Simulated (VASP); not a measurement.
# Li: A learned difference between two levels of theory, by structures for the difference

Li, I-43d (no. 220), 16 atoms in the cell. PBE, delta-learned machine-learned force field; PAW potentials Li (PBE set).

| Structures for the difference | Force error with the learned difference (meV/Å) | Force error of the base level alone (meV/Å) | Time for a frame with the difference (s) | Time for a frame at the target level (s) | Time (s) |
|---|---|---|---|---|---|
| 8 | 2.2 | 14.9 | 3.7 | 15.8 | 338 |
| 30 | 1.6 | 14.9 | 3.7 | 15.4 | 664 |

## Input of the first row

INCAR.step1:
```
ALGO = Normal ; EDIFF = 1E-6
ENCUT = 200 ; GGA = PE
IBRION = 11 ; ISIF = 2
ISMEAR = 1 ; ISYM = 0
KPAR = 4 ; LASPH = True
LCHARG = False ; LREAL = Auto
LWAVE = False ; NELM = 80
NELMIN = 4 ; NSW = 8
PREC = Normal ; SIGMA = 0.25
```

INCAR.step2, as INCAR.step1 but for:
```
- GGA = PE
+ LMIXTAU = True
+ METAGGA = R2SCAN
```

INCAR.step3:
```
LCHARG = False ; LWAVE = False
ML_CTIFOR = 0.002 ; ML_ICRITERIA = 0
ML_LMLFF = True ; ML_MODE = select
```

INCAR.step4:
```
LCHARG = False ; LWAVE = False
ML_LMLFF = True ; ML_MODE = refit
```

INCAR.step7:
```
ALGO = Normal ; EDIFF = 1E-6
ENCUT = 200 ; GGA = PE
IBRION = 11 ; ISIF = 2
ISMEAR = 1 ; ISYM = 0
KPAR = 4 ; LASPH = True
LCHARG = False ; LREAL = Auto
LWAVE = False ; ML_LMLFF = True
ML_MODE = delta ; ML_OUTPUT_MODE = 1
NELM = 80 ; NELMIN = 4
NSW = 8 ; PREC = Normal
SIGMA = 0.25
```

KPOINTS.step1:
```
k-points
0
Monkhorst-Pack
  4 4 4
```

KPOINTS.step3:
```
k-points
0
Gamma
  1 1 1
```

POSCAR.fr.step1:
```
  0.972611553669    0.588199221420    0.954896536799
  0.507057067555    0.061721884644    0.446564977205
  0.753924674351    0.330511384323    0.230788965436
  0.225256730099    0.835820699739    0.750784642640
  0.233795251518    0.307669455495    0.200073006885
  0.694719178162    0.818492975624    0.699278814944
  0.968708960763    0.064204773757    0.497064653683
  0.496065185314    0.597633229006    0.009355255906
  0.498936481304    0.063893720105    0.982474153302
  0.991318372885    0.551095360453    0.482730529400
  0.440697279165    0.596900137717    0.473666816096
  0.938885874215    0.087061006195    0.939996146376
  0.278377943578    0.319201395819    0.714742799386
  0.755442302631    0.854444480155    0.208490070716
  0.214123977370    0.873033899479    0.215901340857
  0.738199567877    0.329163583475    0.719204683380

  0.970605044760    0.528810171294    0.966912348288
  0.477049242374    0.986423655740    0.456945339026
  0.732676672297    0.308446109099    0.184255849103
  0.271548520788    0.788009681715    0.737389377045
  0.221452463980    0.305933251172    0.234041450301
  0.729662564434    0.826651180554    0.742455431784
  0.008774255590    0.029105955213    0.478476946494
  0.500019191704    0.541415204622    0.982646848524
  0.432921908640    0.066696632850    0.000295422837
  0.958698473470    0.594028653955    0.494099847885
  0.501322145122    0.565416753136    0.470183745980
  0.982095351390    0.051359470975    0.958700063819
  0.232886387525    0.288671888076    0.688833476285
  0.738266885121    0.819557418858    0.180340380306
  0.230898043355    0.764540317010    0.195216394580
  0.707771816329    0.277395133236    0.706956133889

  0.916036858311    0.476269834558    0.943719866708
  0.416779125026    0.952471501136    0.458749759662
  0.678538659097    0.208072373076    0.220058814570
  0.147763484927    0.743702510355    0.669325440204
  0.190049614343    0.176047978099    0.169802273756
  0.649324761050    0.659397760298    0.654905926605
  0.848042755809    0.914199750884    0.411212028368
  0.397362885427    0.434872793466    0.945350696127
  0.436493509245    0.902293763139    0.972621074737
  0.934269847245    0.459693769655    0.484063996056
  0.380481304293    0.463173442903    0.449713893121
  0.901075959885    0.892429433182    0.954383803687
  0.160122374249    0.208309881086    0.693162195370
  0.636613267402    0.644836300768    0.189451392936
  0.179232391161    0.704352078228    0.201672147283
  0.642723939370    0.170067196972    0.739274322998

  0.975420104190    0.420822149856    0.929337070702
  0.425582036740    0.920937179009    0.490942861134
  0.646349684617    0.224128671537    0.218029364074
  0.148942326989    0.729527337850    0.701990658994
  0.250661051487    0.243346354688    0.192100289884
  0.758546563433    0.713565783905    0.698224741255
  0.970773745586    0.950306679814    0.464997543167
  0.458104798115    0.490837310501    0.895885966111
  0.412216655741    0.947688615186    0.953306380051
  0.929107405761    0.405411526626    0.446523598385
  0.447021478292    0.459963543898    0.496865445731
  0.943874493476    0.960744888498    0.022964549820
  0.186711534587    0.164564534820    0.737538042456
  0.671178355835    0.689895766268    0.219099910242
  0.230771599294    0.683970173545    0.243843288468
  0.717899446107    0.136298978130    0.729374892743

  0.870899774394    0.502819937165    0.984226491374
  0.361297189204    0.988076788002    0.496850951918
  0.647342759318    0.306577672553    0.301159536647
  0.151598143286    0.816520001108    0.842211491676
  0.148648307488    0.221503244213    0.181270290159
  0.610891262953    0.725727710052    0.699089502640
  0.881337090111    0.033642148604    0.500631347679
  0.382540591612    0.558668227319    0.042525323100
  0.435079765962    0.030041470505    0.019366623303
  0.910725754114    0.505540993768    0.524360975264
  0.349907711563    0.484018282953    0.481028017482
  0.842691154530    0.946610031996    0.009451109486
  0.155193461366    0.263282982078    0.771124831682
  0.642116895602    0.724683293738    0.268474973060
  0.120751152290    0.769798121045    0.244600840101
  0.630783374279    0.239384348318    0.735535276053

  0.756604369372    0.595563939654    0.086522851744
  0.303936923084    0.091100747312    0.597279733482
  0.617412448086    0.293710881281    0.313010309318
  0.094090189254    0.792477530115    0.867422756747
  0.011929379355    0.354061819988    0.310291886310
  0.501191989046    0.816883624133    0.854283436135
  0.794654654177    0.039240338708    0.556227982090
  0.283021521171    0.525750149113    0.061810742249
  0.296145698301    0.100044361051    0.129883921071
  0.817669617930    0.617073567438    0.584019813191
  0.356570962410    0.523347019255    0.575475660714
  0.894514580636    0.056140725975    0.059882642623
  0.047313482395    0.309935912650    0.798929995168
  0.509585910012    0.797201342472    0.309987482515
  0.081841461153    0.818146339238    0.310843872589
  0.580322352493    0.343367991916    0.845409021744

  0.926389753867    0.624368295750    0.061613822207
  0.476060785098    0.150083542368    0.566047346166
  0.634087582940    0.359855196341    0.231258022618
  0.112838960269    0.792797572279    0.811049165090
  0.172252175623    0.352310811106    0.310885902745
  0.641158454210    0.834763004832    0.818911063910
  0.010639162938    0.046597815597    0.497752774801
  0.395498432830    0.605686403539    0.061977136553
  0.362381908993    0.112408336078    0.035812963016
  0.889254873424    0.638992702069    0.548466331452
  0.378827983277    0.618215605857    0.528914823169
  0.915713429563    0.066847417117    0.070302993243
  0.163317831471    0.344142005833    0.802269469499
  0.617491603417    0.809940532130    0.283211404552
  0.199487864258    0.839526369537    0.294847823369
  0.774899287141    0.307154241483    0.801554797124
```

POSCAR.fr.step2:
```
  0.972611553669    0.588199221420    0.954896536799
  0.507057067555    0.061721884644    0.446564977205
  0.753924674351    0.330511384323    0.230788965436
  0.225256730099    0.835820699739    0.750784642640
  0.233795251518    0.307669455495    0.200073006885
  0.694719178162    0.818492975624    0.699278814944
  0.968708960763    0.064204773757    0.497064653683
  0.496065185314    0.597633229006    0.009355255906
  0.498936481304    0.063893720105    0.982474153302
  0.991318372885    0.551095360453    0.482730529400
  0.440697279165    0.596900137717    0.473666816096
  0.938885874215    0.087061006195    0.939996146376
  0.278377943578    0.319201395819    0.714742799386
  0.755442302631    0.854444480155    0.208490070716
  0.214123977370    0.873033899479    0.215901340857
  0.738199567877    0.329163583475    0.719204683380

  0.970605044760    0.528810171294    0.966912348288
  0.477049242374    0.986423655740    0.456945339026
  0.732676672297    0.308446109099    0.184255849103
  0.271548520788    0.788009681715    0.737389377045
  0.221452463980    0.305933251172    0.234041450301
  0.729662564434    0.826651180554    0.742455431784
  0.008774255590    0.029105955213    0.478476946494
  0.500019191704    0.541415204622    0.982646848524
  0.432921908640    0.066696632850    0.000295422837
  0.958698473470    0.594028653955    0.494099847885
  0.501322145122    0.565416753136    0.470183745980
  0.982095351390    0.051359470975    0.958700063819
  0.232886387525    0.288671888076    0.688833476285
  0.738266885121    0.819557418858    0.180340380306
  0.230898043355    0.764540317010    0.195216394580
  0.707771816329    0.277395133236    0.706956133889

  0.916036858311    0.476269834558    0.943719866708
  0.416779125026    0.952471501136    0.458749759662
  0.678538659097    0.208072373076    0.220058814570
  0.147763484927    0.743702510355    0.669325440204
  0.190049614343    0.176047978099    0.169802273756
  0.649324761050    0.659397760298    0.654905926605
  0.848042755809    0.914199750884    0.411212028368
  0.397362885427    0.434872793466    0.945350696127
  0.436493509245    0.902293763139    0.972621074737
  0.934269847245    0.459693769655    0.484063996056
  0.380481304293    0.463173442903    0.449713893121
  0.901075959885    0.892429433182    0.954383803687
  0.160122374249    0.208309881086    0.693162195370
  0.636613267402    0.644836300768    0.189451392936
  0.179232391161    0.704352078228    0.201672147283
  0.642723939370    0.170067196972    0.739274322998

  0.975420104190    0.420822149856    0.929337070702
  0.425582036740    0.920937179009    0.490942861134
  0.646349684617    0.224128671537    0.218029364074
  0.148942326989    0.729527337850    0.701990658994
  0.250661051487    0.243346354688    0.192100289884
  0.758546563433    0.713565783905    0.698224741255
  0.970773745586    0.950306679814    0.464997543167
  0.458104798115    0.490837310501    0.895885966111
  0.412216655741    0.947688615186    0.953306380051
  0.929107405761    0.405411526626    0.446523598385
  0.447021478292    0.459963543898    0.496865445731
  0.943874493476    0.960744888498    0.022964549820
  0.186711534587    0.164564534820    0.737538042456
  0.671178355835    0.689895766268    0.219099910242
  0.230771599294    0.683970173545    0.243843288468
  0.717899446107    0.136298978130    0.729374892743

  0.870899774394    0.502819937165    0.984226491374
  0.361297189204    0.988076788002    0.496850951918
  0.647342759318    0.306577672553    0.301159536647
  0.151598143286    0.816520001108    0.842211491676
  0.148648307488    0.221503244213    0.181270290159
  0.610891262953    0.725727710052    0.699089502640
  0.881337090111    0.033642148604    0.500631347679
  0.382540591612    0.558668227319    0.042525323100
  0.435079765962    0.030041470505    0.019366623303
  0.910725754114    0.505540993768    0.524360975264
  0.349907711563    0.484018282953    0.481028017482
  0.842691154530    0.946610031996    0.009451109486
  0.155193461366    0.263282982078    0.771124831682
  0.642116895602    0.724683293738    0.268474973060
  0.120751152290    0.769798121045    0.244600840101
  0.630783374279    0.239384348318    0.735535276053

  0.756604369372    0.595563939654    0.086522851744
  0.303936923084    0.091100747312    0.597279733482
  0.617412448086    0.293710881281    0.313010309318
  0.094090189254    0.792477530115    0.867422756747
  0.011929379355    0.354061819988    0.310291886310
  0.501191989046    0.816883624133    0.854283436135
  0.794654654177    0.039240338708    0.556227982090
  0.283021521171    0.525750149113    0.061810742249
  0.296145698301    0.100044361051    0.129883921071
  0.817669617930    0.617073567438    0.584019813191
  0.356570962410    0.523347019255    0.575475660714
  0.894514580636    0.056140725975    0.059882642623
  0.047313482395    0.309935912650    0.798929995168
  0.509585910012    0.797201342472    0.309987482515
  0.081841461153    0.818146339238    0.310843872589
  0.580322352493    0.343367991916    0.845409021744

  0.926389753867    0.624368295750    0.061613822207
  0.476060785098    0.150083542368    0.566047346166
  0.634087582940    0.359855196341    0.231258022618
  0.112838960269    0.792797572279    0.811049165090
  0.172252175623    0.352310811106    0.310885902745
  0.641158454210    0.834763004832    0.818911063910
  0.010639162938    0.046597815597    0.497752774801
  0.395498432830    0.605686403539    0.061977136553
  0.362381908993    0.112408336078    0.035812963016
  0.889254873424    0.638992702069    0.548466331452
  0.378827983277    0.618215605857    0.528914823169
  0.915713429563    0.066847417117    0.070302993243
  0.163317831471    0.344142005833    0.802269469499
  0.617491603417    0.809940532130    0.283211404552
  0.199487864258    0.839526369537    0.294847823369
  0.774899287141    0.307154241483    0.801554797124
```

6 further input files aren't shown.

Commands (each step's output is kept before the next begins):
```
cat potpaw_PBE.64/Li/POTCAR > POTCAR
# POSCAR.fr: 7 further structures after the one in POSCAR, taken evenly from ML_AB
cp INCAR.step1 INCAR
cp KPOINTS.step1 KPOINTS
cp POSCAR.step1 POSCAR
mpirun -np 4 vasp_std < POSCAR.fr > vasp.out
# POSCAR.fr: 7 further structures after the one in POSCAR, taken evenly from ML_AB
cp INCAR.step2 INCAR
mpirun -np 4 vasp_std < POSCAR.fr > vasp.out
# ML_AB written from the two interactive runs: energies, forces and stresses of the target level less those of the base level
cp INCAR.step3 INCAR
cp KPOINTS.step3 KPOINTS
cp POSCAR.step3 POSCAR
mpirun -np 4 vasp_gam > vasp.out
cp ML_ABN ML_AB
cp INCAR.step4 INCAR
mpirun -np 4 vasp_gam > vasp.out
# POSCAR.test: 7 further structures after the one in POSCAR, taken evenly from XDATCAR of a force-field run
cp INCAR.step1 INCAR
cp KPOINTS.step1 KPOINTS
cp POSCAR.step5 POSCAR
mpirun -np 4 vasp_std < POSCAR.test > vasp.out
# POSCAR.test: 7 further structures after the one in POSCAR, taken evenly from XDATCAR of a force-field run
cp INCAR.step2 INCAR
mpirun -np 4 vasp_std < POSCAR.test > vasp.out
cp ML_FFN ML_FF
# POSCAR.test: 7 further structures after the one in POSCAR, taken evenly from XDATCAR of a force-field run
cp INCAR.step7 INCAR
mpirun -np 4 vasp_std < POSCAR.test > vasp.out
```

Changes of the last row against the first:
```
(steps 1 and 2)
- NSW = 8
+ NSW = 30
```

VASP 6.6.1 took 338 s on 4 cores (AMD EPYC 9R45 (Zen 5)), a shared host.
